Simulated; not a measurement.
**Migration: H started in the widest void in zincblende GaP, 65 atoms, charge +1**

Method: DFT, PBEsol, PAW, plane waves.

Command:

```sh
dft run in.yaml --threads 8 --pin off --max-ram 118750MiB --runs-dir r --events-out ev --progress --plain --backend cuda --devices 0, --max-vram 170GiB
```

The input less its lattice and atoms:

```yaml
crystal:
  symmetry: { detect: false }
kpoints:
  mp_grid: { grid: [1, 1, 1], shift: [0.25, 0.25, 0.25] }
hamiltonian:
  xc: pbesol
total_charge: 1
scf:
  occupations: { method: fermi_dirac, width: 0.01 }
neb:
  images: 5
  f_tol: 0.06
  max_iterations: 90
  relax_end_points: true
```

First end, relaxed:

```
Ga P H
1.0
    10.87698    0.00000    0.00000
     0.00000   10.87698    0.00000
     0.00000    0.00000   10.87698
Ga P H
32 32 1
Cartesian
  0.0060 0.0070 10.8450
  10.8504 10.8515 5.3979
  0.0156 5.4543 10.8564
  10.8685 5.4523 5.4322
  5.4532 0.0167 10.8562
  5.4499 10.8715 5.4325
  5.4602 5.4616 10.8676
  5.5362 5.5370 5.3919
  2.7280 2.7288 10.8505
  2.4056 2.4099 5.0988
  2.7261 8.1776 10.8612
  2.7283 8.1685 5.4103
  8.1784 2.7266 10.8638
  8.1672 2.7294 5.4105
  8.1728 8.1742 10.8565
  8.1841 8.1859 5.4071
  2.7133 10.8473 2.6520
  2.7522 10.8705 8.1368
  2.7528 5.4519 2.6796
  2.6960 5.5225 8.2023
  8.1626 0.0082 2.6898
  8.1707 0.0154 8.1353
  8.1700 5.4533 2.6970
  8.1877 5.4631 8.1460
  10.8475 2.7150 2.6532
  10.8679 2.7522 8.1369
  0.0068 8.1635 2.6894
  0.0147 8.1729 8.1355
  5.4496 2.7531 2.6800
  5.5264 2.7012 8.2068
  5.4525 8.1722 2.6973
  5.4612 8.1878 8.1455
  1.3645 1.3658 1.3227
  1.3179 1.3194 6.8007
  1.3748 6.8076 1.3386
  1.3668 6.8114 6.7672
  6.8062 1.3756 1.3392
  6.8096 1.3692 6.7681
  6.8156 6.8173 1.3430
  6.8508 6.8517 6.7962
  4.0886 4.0899 1.3206
  4.3081 4.3073 6.9846
  4.0989 9.5187 1.3237
  4.0888 9.5149 6.7721
  9.5188 4.1002 1.3252
  9.5135 4.0900 6.7721
  9.5287 9.5300 1.3352
  9.5219 9.5233 6.7820
  4.1081 1.3181 4.0010
  4.0878 1.3705 9.4935
  4.0897 6.8105 4.0549
  4.1079 6.8381 9.5197
  9.5181 1.3666 4.0485
  9.5283 1.3734 9.4913
  9.5294 6.8087 4.0544
  9.5397 6.8184 9.5013
  1.3170 4.1122 4.0014
  1.3678 4.0873 9.4938
  1.3650 9.5189 4.0482
  1.3733 9.5303 9.4909
  6.8089 4.0901 4.0547
  6.8414 4.1105 9.5240
  6.8069 9.5321 4.0552
  6.8164 9.5401 9.5010
  3.5241 3.4868 6.0840
```

The last end differs by the jump below and was relaxed too.

Atom 65 (H) jumps. The converged band:

| image | path length (Å) | energy (eV) | x of the mover (Å) | y (Å) | z (Å) |
| --- | --- | --- | --- | --- | --- |
| 0 | 0.00 | 0.000 | 3.524 | 3.487 | 6.084 |
| 1 | 0.76 | 0.068 | 4.064 | 3.141 | 5.822 |
| 2 | 1.51 | 0.436 | 4.245 | 2.741 | 5.422 |
| 3 | 2.36 | -0.031 | 3.997 | 2.257 | 5.015 |
| 4 | 3.20 | 0.052 | 3.885 | 2.586 | 4.303 |
| 5 | 4.05 | 0.052 | 4.332 | 2.584 | 3.855 |
| 6 | 4.90 | -0.093 | 4.733 | 2.017 | 3.513 |

Highest image (2):

```xyz
65
Lattice="10.8770 0.0000 0.0000 0.0000 10.8770 0.0000 0.0000 0.0000 10.8770" Properties=species:S:1:pos:R:3 pbc="T T T"
Ga    0.0153    0.0110   10.8606
Ga   10.8506   10.8656    5.4050
Ga    0.0169    5.4590   10.8474
Ga   10.8559    5.4795    5.4202
Ga    5.4562    0.0166   10.8580
Ga    5.4762    0.0036    5.4478
Ga    5.4588    5.4561   10.8533
Ga    5.4735    5.4697    5.3887
Ga    2.7384    2.7365   10.8573
Ga    2.4275    2.7498    5.4304
Ga    2.7275    8.1783   10.8590
Ga    2.7384    8.1765    5.4173
Ga    8.1558    2.7339   10.8543
Ga    8.1725    2.7369    5.4176
Ga    8.1742    8.1743   10.8550
Ga    8.1558    8.1735    5.4147
Ga    2.7055    0.0286    2.7095
Ga    2.7578   10.8727    8.1580
Ga    2.7578    5.4773    2.6764
Ga    2.7026    5.4583    8.1391
Ga    8.1680    0.0130    2.6938
Ga    8.1793    0.0023    8.1494
Ga    8.1793    5.4686    2.6830
Ga    8.1741    5.4562    8.1369
Ga   10.8506    2.7243    2.6692
Ga   10.8559    2.7395    8.1602
Ga    0.0153    8.1799    2.6917
Ga    0.0169    8.1667    8.1396
Ga    5.4761    2.7671    2.6845
Ga    5.4736    2.7081    8.1504
Ga    5.4562    8.1773    2.6972
Ga    5.4589    8.1726    8.1368
P     1.3709    1.3851    1.3374
P     1.3097    1.3113    6.8291
P     1.3708    6.8151    1.3337
P     1.3733    6.8113    6.7626
P     6.8050    1.3733    1.3413
P     6.8341    1.3673    6.7867
P     6.8083    6.8198    1.3323
P     6.8075    6.8076    6.7791
P     4.0951    4.0973    1.3304
P     4.1099    4.0357    6.7164
P     4.0949    9.5502    1.3539
P     4.0951    9.5266    6.7780
P     9.5198    4.1015    1.3164
P     9.5268    4.0943    6.7750
P     9.5296    9.5330    1.3367
P     9.5198    9.5127    6.7822
P     4.1300    1.4359    4.1167
P     4.0932    1.3741    9.5021
P     4.0932    6.8215    4.0547
P     4.0962    6.8034    9.4841
P     9.5190    1.3735    4.0542
P     9.5200    1.3672    9.5123
P     9.5200    6.8315    4.0479
P     9.5307    6.8129    9.4936
P     1.3097    4.1484    3.9919
P     1.3732    4.0819    9.4920
P     1.3709    9.5336    4.0658
P     1.3709    9.5299    9.4958
P     6.8340    4.1059    4.0480
P     6.8076    4.0983    9.4884
P     6.8051    9.5375    4.0540
P     6.8083    9.5286    9.5006
H     4.2451    2.7411    5.4220
```

(1) What are the barriers forward and back?

Time: 38 s of wall time on one NVIDIA GB200 with 8 processor threads, on a host shared with other runs; peak host memory 2.7 GiB.

Results:

(1) 0.436 eV forward and 0.529 eV back, at the single k point (¼, ¼, ¼) without its symmetry partners and without charge corrections. The two differ because the ends are different sites or relaxed into different distortions; from the lower end the barrier is the larger one. The one k point singles out an axis, so the ends can be distorted along it and jumps that symmetry makes equal can differ. The highest image climbed; that it is a first-order saddle isn't proved.
